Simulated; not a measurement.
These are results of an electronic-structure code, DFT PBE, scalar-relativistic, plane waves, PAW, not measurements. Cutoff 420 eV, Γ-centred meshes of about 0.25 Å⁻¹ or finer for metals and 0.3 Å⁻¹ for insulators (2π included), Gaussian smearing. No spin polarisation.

Temperature and zero-point effects are left out.

Compare these two cells of InGe3O3, each relaxed at this level.

A.

```
CELL_PARAMETERS angstrom
3.88972 2.24573 2.17330
-3.88972 2.24573 2.17330
0.00000 -4.49147 2.17330
ATOMIC_POSITIONS crystal
In 0.44936 0.44936 0.44936
Ge 0.21103 0.83888 0.83888
Ge 0.83888 0.83888 0.21103
Ge 0.83888 0.21103 0.83888
O 0.11367 0.52351 0.11367
O 0.52351 0.11367 0.11367
O 0.11367 0.11367 0.52351
```

B.

```
CELL_PARAMETERS angstrom
3.59700 0.00000 0.00000
0.00000 3.59700 0.00000
0.00000 0.00000 19.18695
ATOMIC_POSITIONS crystal
In 0.50000 0.00000 0.44268
In 0.00000 0.50000 0.55732
Ge 0.50000 0.00000 0.94529
Ge 0.00000 0.50000 0.05471
Ge 0.00000 0.50000 0.81481
Ge 0.50000 0.00000 0.70441
Ge 0.00000 0.50000 0.29559
Ge 0.50000 0.00000 0.18519
O 0.50000 0.50000 0.00000
O 0.00000 0.00000 0.00000
O 0.50000 0.50000 0.76010
O 0.00000 0.00000 0.76010
O 0.00000 0.00000 0.23990
O 0.50000 0.50000 0.23990
```

Task: Which form is favoured at zero pressure, and by what margin per atom?

Result: B is lower, by 64 meV/atom. A has space group R3m (No. 160), 16.3 Å³/atom and no gap on its mesh; B has space group P4/nmm (No. 129), 17.7 Å³/atom and no gap. The shortest distance is 1.88 Å (Ge–O) in A and 2.08 Å (Ge–O) in B. In A, In is surrounded by 3 O at 2.25 Å; Ge is surrounded by 1 O at 1.88 Å and 2 O at 2.34 Å; O has 1 Ge at 1.88 Å, 1 In at 2.25 Å and 2 Ge at 2.34 Å. In B, In has 4 In at 3.36 Å, 4 In at 3.60 Å, 4 Ge at 3.80 Å and 4 O at 4.29 Å; around Ge on its first site lie 4 O at 2.08 Å; O on a site of symmetry -4m2 has 4 Ge at 2.08 Å and 4 O at 2.54 Å; 3 more sites not described. Both come from trial cells of a structure search, whose lowest cell (Cm, 18.7 Å³/atom) lies 47 meV/atom below the lower of the two.

Weakly bound directions are ill-defined at this level, which has no dispersion term (P4/nmm), and this can change margins and order among such cells. In R3m an odd number of electrons in the primitive cell allows no gap without spin; a larger cell or a magnetic state could open one. Cells relaxed within their symmetry can be saddle points. Some structure types and database cells were kept out of the candidates from the start, so a known form may be missing.

Timing: 3 of the runs behind this (PBE cell relaxation; inputs of 7 to 14 atoms) took 31 s to 9.9 min of wall time each, on one thread of Intel Xeon 6975P-C (Granite Rapids). Launch command: `dft run input.yaml --threads 1 --pin off --max-ram 2560MiB --backend cpu --events-out ev --progress --plain --runs-dir out`. The hosts were shared, so the times are rough. The program was a development build.
